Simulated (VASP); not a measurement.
System: CoF$_{2}$, 6 atoms in the cell.

```xyz
6
Lattice="4.6950 0.0000 0.0000 0.0000 4.6950 0.0000 0.0000 0.0000 3.1800" Properties=species:S:1:pos:R:3 pbc="T T T"
Co    0.0000    0.0000    0.0000
Co    2.3475    2.3475    1.5900
F     1.4226    1.4226    0.0000
F     3.2724    3.2724    0.0000
F     3.7701    0.9249    1.5900
F     0.9249    3.7701    1.5900
```

All numbers below come from r²SCAN, plane waves, standard recommended PAW potentials in VASP 6.6.1.

Cutoff 680 eV; orbitals from an earlier step on the same cell; potentials Co_pv F; PREC = Accurate; k-mesh 4×4×6 Γ-centred; Fermi–Dirac smearing of 0.05 eV; starting moments Co1 3, Co2 -3 μB.

Q: How large is the gap on this mesh, is it direct, and where do the band edges lie (fractions of the reciprocal vectors of this cell)?

A: 1.75 eV, indirect from (0.500, 0.500, 0.000) to (0.500, 0.500, 0.500); the smallest direct gap is 1.80 eV.

Q: List the levels near the gap for spin up at (0.000, 0.000, 0.000), (0.250, 0.000, 0.000), (0.500, 0.500, 0.000), (0.500, 0.500, 0.167), (0.250, 0.000, 0.333), (0.250, 0.250, 0.333), (0.500, 0.500, 0.500), in eV from the top of the valence band (v1 is the highest filled band, c1 the lowest empty one).

A: 
| k | v4 | v3 | v2 | v1 | c1 | c2 | c3 |
| --- | --- | --- | --- | --- | --- | --- | --- |
| (0.000, 0.000, 0.000) | -1.80 | -1.47 | -0.49 | 0.00 | 2.03 | 3.22 | 3.29 |
| (0.250, 0.000, 0.000) | -1.60 | -1.37 | -0.48 | -0.09 | 2.01 | 3.21 | 3.50 |
| (0.500, 0.500, 0.000) | -1.79 | -1.48 | -0.36 | 0.00 | 2.01 | 2.77 | 3.52 |
| (0.500, 0.500, 0.167) | -1.75 | -1.56 | -0.23 | -0.06 | 1.95 | 2.88 | 3.36 |
| (0.250, 0.000, 0.333) | -1.58 | -1.41 | -0.13 | -0.04 | 1.86 | 3.07 | 3.21 |
| (0.250, 0.250, 0.333) | -1.62 | -1.26 | -0.14 | -0.05 | 1.84 | 2.97 | 3.21 |
| (0.500, 0.500, 0.500) | -1.60 | -1.24 | -0.11 | -0.08 | 1.75 | 3.09 | 3.11 |

Q: List the levels near the gap for spin down at (0.000, 0.000, 0.000), (0.250, 0.000, 0.000), (0.500, 0.500, 0.000), (0.500, 0.500, 0.167), (0.250, 0.000, 0.333), (0.250, 0.250, 0.333), (0.500, 0.500, 0.500), in eV from the top of the valence band (v1 is the highest filled band, c1 the lowest empty one).

A: 
```json
{"k": "(0.000, 0.000, 0.000)", "v4": "-1.80", "v3": "-1.47", "v2": "-0.49", "v1": "0.00", "c1": "2.03", "c2": "3.22", "c3": "3.29"}
{"k": "(0.250, 0.000, 0.000)", "v4": "-1.60", "v3": "-1.37", "v2": "-0.48", "v1": "-0.09", "c1": "2.01", "c2": "3.21", "c3": "3.50"}
{"k": "(0.500, 0.500, 0.000)", "v4": "-1.79", "v3": "-1.48", "v2": "-0.36", "v1": "0.00", "c1": "2.01", "c2": "2.77", "c3": "3.52"}
{"k": "(0.500, 0.500, 0.167)", "v4": "-1.75", "v3": "-1.56", "v2": "-0.23", "v1": "-0.06", "c1": "1.95", "c2": "2.88", "c3": "3.36"}
{"k": "(0.250, 0.000, 0.333)", "v4": "-1.58", "v3": "-1.41", "v2": "-0.13", "v1": "-0.04", "c1": "1.86", "c2": "3.07", "c3": "3.21"}
{"k": "(0.250, 0.250, 0.333)", "v4": "-1.60", "v3": "-1.50", "v2": "-0.12", "v1": "-0.05", "c1": "1.84", "c2": "3.18", "c3": "3.21"}
{"k": "(0.500, 0.500, 0.500)", "v4": "-1.60", "v3": "-1.24", "v2": "-0.11", "v1": "-0.08", "c1": "1.75", "c2": "3.09", "c3": "3.11"}
```

A gap read on the mesh is an upper bound of this method's gap, since the mesh can miss a band edge. One magnetic order was tried; another may lie lower. Potentials made with PBE were used with another functional. Semilocal functionals give gaps that mostly lie well below measured ones.

Timing: the VASP run behind this (6 atoms in its input) took 4.3 min of wall time on one MPI rank (processor not recorded). The command was `vasp_std`. The host was shared, so the time is rough.
